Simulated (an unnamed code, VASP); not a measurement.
# Cross-check of Si26SbC27 (Sb_Si) between VASP and the unnamed code

Wanted: the spread between two codes on one cell, functional and k mesh. Of the first pair: The structure shown is the start of the unnamed-code relaxation below; VASP solves that cell, so the two are compared at the walk's first step.

Main program and level: unnamed code; plane waves, with VASP 6.6.1 beside it; r2SCAN.

**1. The starting structure**

The cell holds 54 atoms: 26 Si, 27 C and 1 Sb. Its edges and angles: a = 9.242 Å, b = 9.242 Å, c = 9.242 Å, α = 60.0°, β = 60.0°, γ = 60.0°. It derives from SiC (SiC (F-43m)). Nearest the centre at fractional (0.333, 0.667, 0.667): Sb54 at 0.05 Å, C41 at 1.85 Å, C43 at 1.87 Å, C44 at 1.91 Å, C35 at 1.94 Å, Si12 at 3.03 Å, Si17 at 3.03 Å, Si13 at 3.05 Å. The cell carries charge +1.

Structure file:

```cif
data_structure
_symmetry_space_group_name_H-M 'P 1'
_symmetry_Int_Tables_number 1
_cell_length_a 9.2417
_cell_length_b 9.2417
_cell_length_c 9.2417
_cell_angle_alpha 60.000
_cell_angle_beta 60.000
_cell_angle_gamma 60.000
_cell_volume 558.14
loop_
_atom_site_label
_atom_site_type_symbol
_atom_site_fract_x
_atom_site_fract_y
_atom_site_fract_z
_atom_site_occupancy
Si1 Si 0.00458 0.00265 0.99785 1
Si2 Si 0.00318 0.99363 0.33609 1
Si3 Si 0.99918 0.00034 0.67228 1
Si4 Si 0.00040 0.32729 0.00110 1
Si5 Si 0.00396 0.33157 0.32792 1
Si6 Si 0.00286 0.32821 0.67108 1
Si7 Si 0.99501 0.67218 0.99849 1
Si8 Si 0.00176 0.66242 0.33043 1
Si9 Si 0.00062 0.66886 0.66029 1
Si10 Si 0.33351 0.99382 0.00194 1
Si11 Si 0.33949 0.99888 0.32899 1
Si12 Si 0.33457 0.99420 0.66641 1
Si13 Si 0.32841 0.33916 0.99963 1
Si14 Si 0.33156 0.33745 0.32794 1
Si15 Si 0.32914 0.33919 0.66422 1
Si16 Si 0.33979 0.66311 0.99855 1
Si17 Si 0.33151 0.66723 0.33916 1
Si18 Si 0.67055 0.99834 0.00326 1
Si19 Si 0.66158 0.00138 0.33864 1
Si20 Si 0.66132 0.00493 0.66854 1
Si21 Si 0.66590 0.32972 0.00639 1
Si22 Si 0.66701 0.32715 0.33749 1
Si23 Si 0.67205 0.33231 0.66758 1
Si24 Si 0.66634 0.66764 0.00503 1
Si25 Si 0.67047 0.66404 0.32847 1
Si26 Si 0.66306 0.67284 0.66681 1
C27 C 0.08450 0.08634 0.08569 1
C28 C 0.07802 0.08528 0.42158 1
C29 C 0.08143 0.08638 0.75417 1
C30 C 0.08980 0.41589 0.08037 1
C31 C 0.07869 0.41800 0.41446 1
C32 C 0.08377 0.41474 0.75592 1
C33 C 0.08653 0.74703 0.07878 1
C34 C 0.07822 0.75557 0.41721 1
C35 C 0.07689 0.75344 0.75093 1
C36 C 0.42027 0.07689 0.08491 1
C37 C 0.41709 0.08212 0.41174 1
C38 C 0.41053 0.08304 0.75303 1
C39 C 0.41676 0.42199 0.08340 1
C40 C 0.41642 0.41802 0.41082 1
C41 C 0.41467 0.42151 0.74490 1
C42 C 0.41842 0.74347 0.08490 1
C43 C 0.42021 0.75031 0.41912 1
C44 C 0.41226 0.75493 0.75244 1
C45 C 0.75226 0.07773 0.08214 1
C46 C 0.74643 0.07945 0.42160 1
C47 C 0.74413 0.08817 0.75021 1
C48 C 0.75056 0.41029 0.08679 1
C49 C 0.75068 0.41714 0.41074 1
C50 C 0.74646 0.42200 0.75193 1
C51 C 0.75262 0.75338 0.07700 1
C52 C 0.75376 0.74372 0.41698 1
C53 C 0.74658 0.75206 0.74612 1
Sb54 Sb 0.32982 0.66993 0.66258 1
```

**2. The unnamed code: relaxation, r2SCAN**

The unnamed code runs on its PAW soft_1 files.

The two programs are compared at the cell with which this relaxation starts, whose forces are those of its first step.

Contents of input.yaml:

```yaml
crystal:
  lattice:
    - [0.0, 2.17829624, 2.17829624]
    - [2.17829624, 0.0, 2.17829624]
    - [2.17829624, 2.17829624, 0.0]
  atoms:
    - { symbol: Si, position: [0.0, 0.0, 0.0] }
    - { symbol: C, position: [0.25, 0.25, 0.25] }
  supercell: [3, 3, 3]
  defects: [{ substitution: { at: 34, symbol: Sb } }]
total_charge: 1
basis:
  ecutwfc: 500
  xc_grid: 2
hamiltonian:
  xc: r2scan
  pseudopotentials: { kind: paw, paw: { folder: soft_1 } }
kpoints:
  mp_grid: { grid: [2, 2, 2], shift: [0.5, 0.5, 0.5] }
scf:
  occupations: { method: fixed }
  max_iter: 60
output:
  forces: true
  charged_corrections: { epsilon: 7.06, static_epsilon: 10.43 }
relax:
  f_tol: 0.02
  max_steps: 80
  random_displacement: { amplitude: 0.05, seed: 6458 }
checkpoint:
  write: "../qp1.relax.run"
  compress: false
  write_wavefunctions: true
  write_every: 100000
```

On the command line:

```bash
> dft run input.yaml --threads 4 --pin off --max-ram 7536MiB --backend cpu --events-out ev --progress --plain --runs-dir out
```

Numbers of over 12 decimals in the logs are rounded to 6 here.

The program printed:

```text
Engine: dft, x86_64-unknown-linux-gnu
Pseudopotentials: kind: paw
Pseudopotential: Si, paw, valence charge 4, recommended cutoff 500 eV (meta_gga), soft_1/Si.paw
Pseudopotential: C, paw, valence charge 4, recommended cutoff 500 eV (meta_gga), soft_1/C.paw
Pseudopotential: Sb, paw, valence charge 15, recommended cutoff 500 eV (meta_gga), soft_1/Sb.paw
Functional definition: r2SCAN
  parameter k0 = 0.174
  parameter k1 = 0.065
  parameter a1 = 4.9479
  exchange = r2scan_x(k0 = k0, k1 = k1, a1 = a1)
  correlation = r2scan_c
Crystal: 54 atoms, lattice volume = 558.142 Å³
Basis set: ecut = 500 eV, 14163 PW (Γ), exchange–correlation on 144×144×144 points (8 copies of the dense FFT grid, shifted against one another)
Bands: 167, of which v1, the nominal top of the filled ones, is band 113 counted from 1 (112 counted from 0)
Symmetry: 1 space group operations
k-points: 4 of 8 (time reversal used)
Non-local potential: Si, projectors of the file, l = 0: 2, l = 1: 2, l = 2: 1
Non-local potential: C, projectors of the file, l = 0: 2, l = 1: 2, l = 2: 1
Non-local potential: Sb, projectors of the file, l = 0: 2, l = 1: 2, l = 2: 2, l = 3: 1
PAW form: soft (Blöchl's): semilocal exchange-correlation on the pseudo side does not see the compensation charge
PAW frozen core: Si, regenerated for the run's functional (the file was generated under x = pbe(κ = 0.804, μ = 0.219515), c = pbe(β = 0.066725))
PAW frozen core: C, regenerated for the run's functional (the file was generated under x = pbe(κ = 0.804, μ = 0.219515), c = pbe(β = 0.066725))
PAW frozen core: Sb, regenerated for the run's functional (the file was generated under x = pbe(κ = 0.804, μ = 0.219515), c = pbe(β = 0.066725))
PAW one-centre angular grid: Si, 302 points (default); XC on 160 Gauss nodes
PAW one-centre angular grid: C, 302 points (default); XC on 219 of its mesh's 2255 points in the sphere
PAW one-centre angular grid: Sb, 590 points (default); XC on 160 Gauss nodes
Initial density: superposition of atomic densities (chi_scale 0.1, normalization cell, long waves kept (reshape's long-wave potential 0.02 eV rms))
Initial wavefunctions: pseudopotential atomic-orbital guess
Functional: x = r2scan, c = r2scan; τ floored in thin density (d = 2e-4 eV/Å³)
SCF iter   1: F=—  HF=-29962.073728 eV  |F-HF|=—  |Δ(HF+E_count)|=         —  Δρ=1.37e-1  dr2=1.29e2  dr2_τ=1.45e1  ethr=3.10e-3  ⟨swp⟩=5.0  Hψ=2322  notcnv=0  defer=204
preconditioner: auto → Resta (q_TF=auto, 2.347 Å⁻¹)  ε∞=3.9  [insulator: Δε(μ)=3.689 eV  Ē_g=13.671 eV  n_scr=112 (ndim 8)  ℏωp=23.1 eV  f_vac=0.000  ε∞_Penn≈3.9]
SCF iter   2: F=—  HF=-29929.213251 eV  |F-HF|=—  |Δ(HF+E_count)|=    3.29e1  Δρ=5.03e-2  dr2=1.36e1  dr2_τ=1.45e0  ethr=3.10e-3  ⟨swp⟩=3.2  Hψ=1437  notcnv=0  defer=197
SCF iter   3: F=—  HF=-29929.833088 eV  |F-HF|=—  |Δ(HF+E_count)|=   6.20e-1  Δρ=1.90e-2  dr2=1.34e0  dr2_τ=4.43e-2  ethr=3.10e-3  ⟨swp⟩=2.2  Hψ=915  notcnv=0  defer=204
SCF iter   4: F=—  HF=-29930.090120 eV  |F-HF|=—  |Δ(HF+E_count)|=   2.57e-1  Δρ=1.76e-3  dr2=1.13e-2  dr2_τ=1.33e-3  ethr=5.92e-4  ⟨swp⟩=3.0  Hψ=943  notcnv=0  defer=204
SCF iter   5: F=—  HF=-29930.092018 eV  |F-HF|=—  |Δ(HF+E_count)|=   1.90e-3  Δρ=3.72e-4  dr2=8.08e-4  dr2_τ=7.29e-5  ethr=5.00e-6  ⟨swp⟩=2.0  Hψ=919  notcnv=0  defer=208
SCF iter   6: F=—  HF=-29930.091965 eV  |F-HF|=—  |Δ(HF+E_count)|=   5.28e-5  Δρ=1.16e-4  dr2=8.39e-5  dr2_τ=1.09e-5  ethr=3.57e-7  ⟨swp⟩=2.2  Hψ=1032  notcnv=0  defer=208
SCF iter   7: F=-29930.091960 eV  HF=-29930.091959 eV  |F-HF|=2.89e-7  |Δ(HF+E_count)|=   5.48e-6  Δρ=2.95e-5  dr2=3.68e-6  dr2_τ=2.47e-7  ethr=4.42e-9  ⟨swp⟩=5.0  Hψ=2344  notcnv=0
SCF 1 converged in 7 iterations: F = -29930.091960 eV  dr2 = 3.68e-6
  greatest PAW one-centre occupation: 0.996 electrons in one spin orbital (limit 2), on the Sb atom at site 34 (counted from 0), in its partial waves of l = 2
relax step   1: F+E_penalty+E_count = -29930.09195978 eV  Δ(F+E_penalty+E_count) = +0.000e0 eV  max|allowed force component| = 4.422e0 eV/Å  Δτ_max = 0.0000 Å  (7 SCF iters, dr2 threshold 1.00e-5 eV, accepted)
Initial density: handed on by an earlier stage of this run
Initial wavefunctions: those handed on with the density
iter 1 solved again at ethr=5.30e-4 eV; its pass at ethr=3.10e-3 eV (dr2=1.20e0 eV) is discarded
SCF iter   1: F=—  HF=-29933.144185 eV  |F-HF|=—  |Δ(HF+E_count)|=         —  Δρ=1.36e-2  dr2=1.23e0  dr2_τ=9.77e-1  ethr=5.30e-4  ⟨swp⟩=1.0  Hψ=2406  notcnv=0  defer=189
preconditioner: auto → Resta (q_TF=auto, 2.347 Å⁻¹)  ε∞=4.3  [insulator: Δε(μ)=2.255 eV  Ē_g=12.805 eV  n_scr=112 (ndim 8)  ℏωp=23.1 eV  f_vac=0.000  ε∞_Penn≈4.3]
SCF iter   2: F=—  HF=-29933.044037 eV  |F-HF|=—  |Δ(HF+E_count)|=   1.00e-1  Δρ=6.71e-3  dr2=2.69e-1  dr2_τ=2.72e-3  ethr=5.30e-4  ⟨swp⟩=3.0  Hψ=823  notcnv=0  defer=205
[...]
k-point 2: bands = [... 109 lower, 8.9797, 9.0407, 9.2956, 9.5172, 11.9219, 13.1375, 13.2102, 13.7072, ... 50 higher]
  k-point 3: bands = [... 109 lower, 8.9796, 9.0406, 9.2956, 9.5172, 11.9219, 13.1375, 13.2102, 13.7072, ... 50 higher]
--- Relaxed structure (6 steps of the walk, 6 accepted, 0 SCFs on fresh bases) ---
  F+E_penalty+E_count = -29933.40688300 eV   max|allowed force component| = 7.672e-3 eV/Å
  atoms:
    - { symbol: Si, position: [-0.000587459, 0.000261442, 0.000403951] }
    - { symbol: C, position: [0.083114, 0.083277, 0.083418] }
    - { symbol: Si, position: [-0.000603658, 0.000257345, 0.333090] }
    - { symbol: C, position: [0.083191, 0.083011, 0.416883] }
    - { symbol: Si, position: [-0.00461877, 0.00507855, 0.666351] }
    - { symbol: C, position: [0.083206, 0.083010, 0.750126] }
    - { symbol: Si, position: [-0.000604462, 0.332946, 0.00040116] }
    - { symbol: C, position: [0.083190, 0.416742, 0.083154] }
    - { symbol: Si, position: [-0.00018515, 0.333366, 0.333510] }
    - { symbol: C, position: [0.083060, 0.416612, 0.416753] }
    - { symbol: Si, position: [-0.000186707, 0.333366, 0.666424] }
    - { symbol: C, position: [0.083168, 0.416722, 0.750115] }
    - { symbol: Si, position: [-0.00461982, 0.666210, 0.00522086] }
    - { symbol: C, position: [0.083206, 0.749985, 0.083152] }
    - { symbol: Si, position: [-0.000185985, 0.666281, 0.333509] }
    - { symbol: C, position: [0.083170, 0.749974, 0.416863] }
    - { symbol: Si, position: [-0.00458922, 0.666181, 0.666323] }
    - { symbol: C, position: [0.061964, 0.756963, 0.757103] }
    - { symbol: Si, position: [0.332459, 0.000168787, 0.000309631] }
    - { symbol: C, position: [0.416904, 0.082819, 0.082963] }
    - { symbol: Si, position: [0.332659, 0.00507518, 0.329077] }
    - { symbol: C, position: [0.416433, 0.083009, 0.416899] }
    - { symbol: Si, position: [0.332666, 0.005139, 0.666357] }
    - { symbol: C, position: [0.416905, 0.082830, 0.750598] }
    - { symbol: Si, position: [0.332658, 0.328932, 0.00521968] }
    - { symbol: C, position: [0.416433, 0.416758, 0.083151] }
    - { symbol: Si, position: [0.332731, 0.333365, 0.333507] }
    - { symbol: C, position: [0.416422, 0.416722, 0.416862] }
    - { symbol: Si, position: [0.332629, 0.328963, 0.666321] }
    - { symbol: C, position: [0.423410, 0.395517, 0.757102] }
    - { symbol: Si, position: [0.332666, 0.666217, 0.00528025] }
    - { symbol: C, position: [0.416906, 0.750458, 0.082973] }
    - { symbol: Si, position: [0.332631, 0.666181, 0.329106] }
    - { symbol: C, position: [0.423408, 0.756959, 0.395668] }
    - { symbol: Sb, position: [0.333095, 0.666648, 0.666797] }
    - { symbol: C, position: [0.423500, 0.757054, 0.757192] }
    - { symbol: Si, position: [0.666604, 0.000156363, 0.000297095] }
    - { symbol: C, position: [0.749737, 0.083289, 0.083430] }
    - { symbol: Si, position: [0.666711, 0.00026114, 0.333106] }
    - { symbol: C, position: [0.749725, 0.083277, 0.416806] }
    - { symbol: Si, position: [0.666618, 0.000169998, 0.666150] }
    - { symbol: C, position: [0.749267, 0.082820, 0.750597] }
    - { symbol: Si, position: [0.666711, 0.332964, 0.000403443] }
    - { symbol: C, position: [0.749724, 0.416666, 0.083418] }
    - { symbol: Si, position: [0.666708, 0.332947, 0.333089] }
    - { symbol: C, position: [0.749460, 0.416743, 0.416883] }
    - { symbol: Si, position: [0.671526, 0.328935, 0.666350] }
    - { symbol: C, position: [0.749456, 0.416759, 0.750126] }
    - { symbol: Si, position: [0.666618, 0.666010, 0.000310365] }
    - { symbol: C, position: [0.749267, 0.750456, 0.082963] }
    - { symbol: Si, position: [0.671525, 0.666210, 0.329077] }
    - { symbol: C, position: [0.749457, 0.749985, 0.416900] }
    - { symbol: Si, position: [0.671587, 0.666218, 0.666358] }
    - { symbol: C, position: [0.749277, 0.750459, 0.750599] }
```

The job ended after 2.6 min (4 threads of Intel Xeon Platinum 8259CL at 2.50GHz (Skylake/Cascade Lake), shared host; peak memory 2.9 GiB).

**3. VASP: single point, r2SCAN, start cell, pair 1**

The same cell, functional and mesh now go to VASP, with its own data sets.

Lines of VASP's logs that name or quote its potential files are left out.

Contents of INCAR:

```
SYSTEM = Si26SbC27
PREC = Accurate
ENCUT = 580
EDIFF = 1E-06
NELM = 120
ISMEAR = 0
SIGMA = 0.01
LREAL = Auto
ALGO = Normal
METAGGA = R2SCAN
LASPH = .TRUE.
NELECT = 216
NBANDS = 152
LORBIT = 11
LWAVE = .FALSE.
LCHARG = .FALSE.
ISIF = 2
ISYM = 0
GGA_COMPAT = .FALSE.
EFERMI = MIDGAP
LMIXTAU = .TRUE.
KPAR = 4
```

Contents of POSCAR:

```
Si26SbC27
1.0
    0.0000000000      6.5348887282      6.5348887282
    6.5348887282      0.0000000000      6.5348887282
    6.5348887282      6.5348887282      0.0000000000
Si C Sb
26 27 1
Direct
    0.0045824805      0.0026543681      0.9978496956
    0.0031829157      0.9936254462      0.3360871304
    0.9991754259      0.0003423930      0.6722756397
    0.0004027613      0.3272886638      0.0010996362
    0.0039552318      0.3315657068      0.3279163715
    0.0028614106      0.3282092610      0.6710796744
    0.9950123099      0.6721829832      0.9984916346
    0.0017644524      0.6624209960      0.3304312575
    0.0006169960      0.6688641814      0.6602909674
    0.3335091217      0.9938176453      0.0019426498
    0.3394915495      0.9988829955      0.3289873155
    0.3345715728      0.9941957696      0.6664104289
    0.3284137786      0.3391571903      0.9996296035
    0.3315614986      0.3374466792      0.3279352701
    0.3291413350      0.3391941458      0.6642155943
    0.3397895653      0.6631089189      0.9985539157
    0.3315093937      0.6672337023      0.3391629287
    0.6705465360      0.9983396810      0.0032644779
    0.6615846390      0.0013848744      0.3386432565
    0.6613161570      0.0049311475      0.6685360198
    0.6659019275      0.3297223701      0.0063916926
    0.6670118163      0.3271455856      0.3374925101
    0.6720452609      0.3323074180      0.6675795383
    0.6663414912      0.6676399066      0.0050275531
    0.6704747674      0.6640442065      0.3284709334
    0.6630591859      0.6728445093      0.6668059980
    0.0844974602      0.0863392666      0.0856899824
    0.0780193085      0.0852778866      0.4215798638
    0.0814264821      0.0863791295      0.7541729025
    0.0897957141      0.4158857347      0.0803718352
    0.0786946835      0.4179976299      0.4144615330
    0.0837723522      0.4147400381      0.7559173852
    0.0865291704      0.7470325361      0.0787752510
    0.0782162515      0.7555734620      0.4172096287
    0.0768894500      0.7534434334      0.7509263285
    0.4202676762      0.0768918219      0.0849075666
    0.4170878975      0.0821186132      0.4117448838
    0.4105265769      0.0830411232      0.7530332504
    0.4167601184      0.4219938724      0.0834034094
    0.4164248411      0.4180242562      0.4108164824
    0.4146698762      0.4215132980      0.7449005947
    0.4184176064      0.7434675175      0.0848963958
    0.4202131994      0.7503084909      0.4191230507
    0.4122556806      0.7549329767      0.7524421921
    0.7522568026      0.0777307038      0.0821373588
    0.7464306896      0.0794479480      0.4216022054
    0.7441299618      0.0881666887      0.7502139216
    0.7505571562      0.4102883173      0.0867934442
    0.7506772042      0.4171442106      0.4107419593
    0.7464594583      0.4219968564      0.7519330021
    0.7526200069      0.7533843658      0.0769997809
    0.7537641733      0.7437206970      0.4169806271
    0.7465775169      0.7520622316      0.7461166062
    0.3298166334      0.6699286219      0.6625808304
```

Contents of KPOINTS:

```
Points of the shifted mesh
8
Reciprocal
 0.2500000000  0.2500000000  0.2500000000 1
 0.2500000000  0.2500000000  0.7500000000 1
 0.2500000000  0.7500000000  0.2500000000 1
 0.2500000000  0.7500000000  0.7500000000 1
 0.7500000000  0.2500000000  0.2500000000 1
 0.7500000000  0.2500000000  0.7500000000 1
 0.7500000000  0.7500000000  0.2500000000 1
 0.7500000000  0.7500000000  0.7500000000 1
```

PAW data sets: Si, C and Sb (PBE family, release 64).

On the command line:

```bash
> mpirun -np 8 vasp_std
```

The program printed:

```text
[banner, memory and clock lines left out]
running    8 mpi-ranks, on    1 nodes
[...]
|                                                                             |
|           W    W    AA    RRRRR   N    N  II  N    N   GGGG   !!!           |
|           W    W   A  A   R    R  NN   N  II  NN   N  G    G  !!!           |
|           W    W  A    A  R    R  N N  N  II  N N  N  G       !!!           |
|           W WW W  AAAAAA  RRRRR   N  N N  II  N  N N  G  GGG   !            |
|           WW  WW  A    A  R   R   N   NN  II  N   NN  G    G                |
|           W    W  A    A  R    R  N    N  II  N    N   GGGG   !!!           |
|                                                                             |
|     For optimal performance we recommend to set                             |
|       NCORE = 2 up to number-of-cores-per-socket                            |
|     NCORE specifies how many cores store one orbital (NPAR=cpu/NCORE).      |
|     This setting can greatly improve the performance of VASP for DFT.       |
[...]
DAV:   5    -0.622425192195E+03   -0.52453E-01   -0.52393E-01  2984   0.168E+00BRMIX: very serious problems
 the old and the new charge density differ
 old charge density:   217.00000 new  216.00000
BRMIX: very serious problems
 the old and the new charge density differ
 old charge density:   217.00000 new  216.00000
BRMIX: very serious problems
 the old and the new charge density differ
 old charge density:   217.00000 new  216.00000
BRMIX: very serious problems
 the old and the new charge density differ
 old charge density:   217.00000 new  216.00000
    0.485E+01
DAV:   6    -0.560620277998E+03    0.61805E+02   -0.14486E+02  2752   0.230E+01    0.278E+01
DAV:   7    -0.533552075523E+03    0.27068E+02   -0.11041E+01  2840   0.820E+00    0.109E+01
DAV:   8    -0.537570163427E+03   -0.40181E+01   -0.13234E+01  2800   0.873E+00    0.620E+00
DAV:   9    -0.539575981843E+03   -0.20058E+01   -0.31938E+00  2768   0.506E+00    0.209E+00
[...]
DAV:  21    -0.541153775232E+03   -0.26337E-05   -0.11215E-06  1888   0.333E-03    0.927E-03
DAV:  22    -0.541153776678E+03   -0.14453E-05   -0.42726E-07  1504   0.230E-03    0.282E-03
DAV:  23    -0.541153777531E+03   -0.85298E-06   -0.41953E-07  1456   0.210E-03
   1 F= -.54115378E+03 E0= -.54115378E+03  d E =0.000000E+00
```

OUTCAR, selected parts (step 3):

```text
  Total        6.9918389      6.4240073      7.9817088     -0.3655925     -3.3330531      0.8350330
  in kB       20.0704637     18.4404716     22.9119406     -1.0494537     -9.5677150      2.3970090
  external PRESSURE =      20.4742919 kB  Pullay stress =       0.0000000 kB

 POSITION                                       TOTAL-FORCE (eV/Angst)
 -----------------------------------------------------------------------------------
      6.53818      6.55078      0.04729         0.377644      0.506354     -1.270204
      8.68952      2.21709      6.51403         1.693357     -1.375464      0.645814
      4.39548     10.92275      6.53174         0.581794     -1.755415      0.113863
      2.14598      0.00982      2.14143         1.392443      0.128665      0.814896
      4.30964      2.16874      2.19259         0.743753     -0.165679     -0.367232
      6.53024      4.40413      2.16351         0.745702     -1.655019      0.764906
     10.91767     13.02733     10.89494        -0.699655      1.308437     -0.406836
      6.48818      2.17086      4.34038         0.576026     -0.234802      0.316595
      8.68588      4.31896      4.37498         1.046690     -0.193782     -1.807956
      6.50718      2.19214      8.67393         0.388452      0.060718      0.717067
      8.67748      4.36843      8.74613         0.846913     -1.212171     -0.452611
     10.85188      6.54131      8.68335         1.879677     -0.926182      1.644771
      8.74882      8.67862      4.36250        -1.354758      1.557102      0.075502
      4.34820      4.30974      4.37189         0.381451      0.341662     -0.840029
[...]
-----------------------------------------------------------------------------------
    total drift:                               -0.004802      0.013029     -0.003082

  FREE ENERGIE OF THE ION-ELECTRON SYSTEM (eV)
  ---------------------------------------------------
  free  energy   TOTEN  =      -541.1537775308 eV

  energy  without entropy=     -541.1537775308  energy(sigma->0) =     -541.15377753

[... 1 further part left out ...]
```

The run ends at a pressure of 2.05 GPa, with forces up to 7.7 eV/Å.

(Continued in part 2 of 2.)

[Lines on the potential files, build, host, timing and source positions are cut from VASP's logs without a mark.]

[Logs are printed without paths, hosts, clocks, repeated set-up lines and the standing remarks that a program may print on its own settings, such as how far it seeks lower states.]

[Hosts, paths, dates, database ids (printed as entryN), source tags and the programs' standing remarks are cut or masked in the printed files.]

[VASP runs that did not converge can be left out without a line of their own.]
